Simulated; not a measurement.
All numbers below come from DFT PBE, scalar-relativistic, plane waves, PAW. All cells share a 420 eV cutoff and Γ-centred k meshes spaced at most about 0.3 Å⁻¹ (about 0.25 or finer for metals, 2π included). Spin is collinear.

Each guess is relaxed in cell and atoms at zero pressure, on a coarse mesh first where it starts far from rest and then on a converged one. The steps can't lower the symmetry of the start, but it can rise. Energies are static (0 K, no zero-point motion).

Two unrelaxed guesses for TiPb₃O:

A. (collinear spin from parallel moments)

```
CELL_PARAMETERS angstrom
4.56780 0.00000 0.00000
0.00000 4.56780 0.00000
0.00000 0.00000 4.56780
ATOMIC_POSITIONS crystal
Ti 0.50000 0.50000 0.50000
Pb 0.50000 0.50000 0.00000
Pb 0.00000 0.50000 0.50000
Pb 0.50000 0.00000 0.50000
O 0.00000 0.00000 0.00000
```

B. (collinear spin from parallel moments)

```
CELL_PARAMETERS angstrom
3.20952 -3.24826 0.00000
3.20952 3.24826 0.00000
0.00000 0.00000 4.57275
ATOMIC_POSITIONS crystal
Ti 0.00000 0.00000 0.50000
Pb 0.00000 0.00000 0.00000
Pb 0.00000 0.50000 0.50000
Pb 0.50000 0.00000 0.50000
O 0.50000 0.50000 0.00000
```

Problem. Do they relax into the same structure? If not, which is lower?

Solution. No. B ends lower, by 26 meV/atom. A: Pm-3m at 19.1 Å³/atom → Pm-3m (antiperovskite type) at 31.5 Å³/atom; B: Cmmm at 19.1 Å³/atom → Cmmm at 30.7 Å³/atom. Counting Pb or Ti atoms around O (for each partner element, those within 1.25 times its shortest distance or 1.15 times the sum of covalent radii, where it is the nearest in units of that sum or under 1.3; the shortest distance is added where it is long for a bond), the end of A has O 12 from 3.8 Å and the end of B has O 2 from 3.1 Å. End of A. Conventional cell: a = 5.399 Å. Ti has 6 Pb at 2.70 Å; Pb is surrounded by 2 Ti at 2.70 Å, 4 O at 3.82 Å and 8 Pb at 3.82 Å; O has 12 Pb at 3.82 Å (long contacts). End of B. Conventional cell: a = 6.151 Å, b = 9.137 Å, c = 5.462 Å. Ti has 6 Pb at 2.73–2.75 Å; Pb on a site of symmetry mmm is surrounded by 2 Ti at 2.73 Å and 2 O at 3.08 Å; O has 2 Pb at 3.08 Å (long contacts); 1 more site not described.

Ends held by symmetry can be saddle points. Neither end is the lowest form computed: that has the antiperovskite type, space group Pm-3m (No. 221) and lies 0.57 eV/atom below the better end. Even the lowest of the cells shown lies +0.60 eV/atom against the elements. For metals, differences of a few meV/atom aren't resolved. Spin–orbit coupling, which can matter for Pb, is left out. The magnetic state reached may not be the lowest. Some types were kept out of the candidates beforehand, so the set may lack a known form.
